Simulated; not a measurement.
**EuS: what a change of scf.mixing, scf.max_iter does**

Level of theory: PBEsol+U (Eu 7 eV), collinear spin, scalar-relativistic; plane waves to 420 eV (PAW set soft_2), k-mesh 2×2×2. These are the settings of the reference run.

Cell:

```
cell
1.0
     0.0000    5.8850   -5.8850
    -5.8850    0.0000   -5.8850
    -5.8850    5.8850    0.0000
Eu S
8 8
Direct
  0.7500 0.7500 0.2500
  0.2500 0.7500 0.2500
  0.7500 0.2500 0.2500
  0.2500 0.2500 0.2500
  0.7500 0.7500 0.7500
  0.2500 0.7500 0.7500
  0.7500 0.2500 0.7500
  0.2500 0.2500 0.7500
  0.5000 0.5000 0.0000
  0.0000 0.5000 0.0000
  0.5000 0.0000 0.0000
  0.0000 0.0000 0.0000
  0.5000 0.5000 0.5000
  0.0000 0.5000 0.5000
  0.5000 0.0000 0.5000
  0.0000 0.0000 0.5000
```

The reference run of this cell is solved again as a single point with these keys changed:

| key | reference run | changed run |
| --- | --- | --- |
| scf.mixing | not typed | {algorithm: anderson, beta: 1.5, ndim: 1, preconditioner: none} |
| scf.max_iter | not typed | 60 |

Question: How far do the results move?

Answer: It is refused before the calculation starts. Message: Error: invalid value for `scf.mixing.beta`: must be finite and in (0, 1]; got 1.5
